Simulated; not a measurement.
Mg started in the widest void in rocksalt SrO, 65 atoms, charge +1

All numbers come from an electronic-structure code (PAW, plane waves, no spin–orbit coupling) at the single k point (¼, ¼, ¼) without its symmetry partners. The atoms were relaxed with PBEsol in a fixed cell; other functionals are single points on those atoms unless said otherwise. The valence top and gap of the host come from its small cell on a dense mesh, with the band extrema sought between the mesh points, lined up by the mean potential, PBEsol gap 3.20 eV, r²SCAN gap 3.79 eV. The charge correction uses an assumed dielectric constant of 14.5.

Cell: a = 10.245 Å, b = 10.245 Å, c = 10.245 Å, α = 90.00°, β = 90.00°, γ = 90.00°.

Nearest atoms after relaxation, from the placed atom (for vacancies from the middle of the vacant sites): O at 1.98 Å, O at 1.98 Å, O at 1.98 Å, O at 1.98 Å, Sr at 2.64 Å, Sr at 2.64 Å, Sr at 2.64 Å, Sr at 2.64 Å.

Chemical potentials μ are those of reference phases of the elements at zero temperature by the same functional (the usual solids, diamond for C, grey Sn, and the molecules H2, N2, O2, F2, Cl2, Br2 and S8).

| functional | E(defect) − E(host) − Σ nμ + q·E_VBM (eV) | monopole (eV) | alignment (eV) | formation energy at E_F = VBM (eV) | moment (μB) | wall time, shared host |
| --- | --- | --- | --- | --- | --- | --- |
| PBEsol | 0.97 | 0.14 | 0.13 | 1.24 | 1.0 | 6.3 s on NVIDIA GB200 (relaxation) |

Q: Estimate the formation energy and moment that r²SCAN gives on these atoms.

A: 1.45 eV at E_F = VBM (1.17 eV before the monopole term 0.14 eV and the alignment 0.14 eV), moment 1.0 μB.

Q: How does the monopole term follow by hand for this cubic cell?

A: q²·α·e²/(4πε₀)/(2εL) with the Madelung constant α = 2.837 and e²/4πε₀ = 14.40 eV·Å: 1 × 2.837 × 14.40 / (2 × 14.5 × 10.245) = 0.14 eV.

r²SCAN one-electron levels near the gap (the ten most localised at most), from the host's valence top, not corrected for the charge's images:

```csv
level (eV),spin,filling,atoms sharing it,element of the atom with most weight
-0.30,down,1.00,13.0,O
-0.26,up,1.00,11.3,O
-0.26,up,1.00,12.0,O
-0.26,up,1.00,12.1,O
-0.26,down,1.00,12.2,O
-0.26,down,1.00,12.3,O
-0.25,down,1.00,9.2,O
-0.17,down,1.00,15.3,O
-0.17,up,1.00,15.4,O
-0.17,down,1.00,15.5,O
```

The charge may sit partly in a band of the host, at the cell's one k point and not at the band edge; then the formation energy is too high and the charge correction doesn't apply as it stands.

All elements are taken at their own reference at once; growth conditions shift these energies, within the limits that competing phases set.

One k point and a cell of this size can leave errors of several tenths of an eV in such numbers.
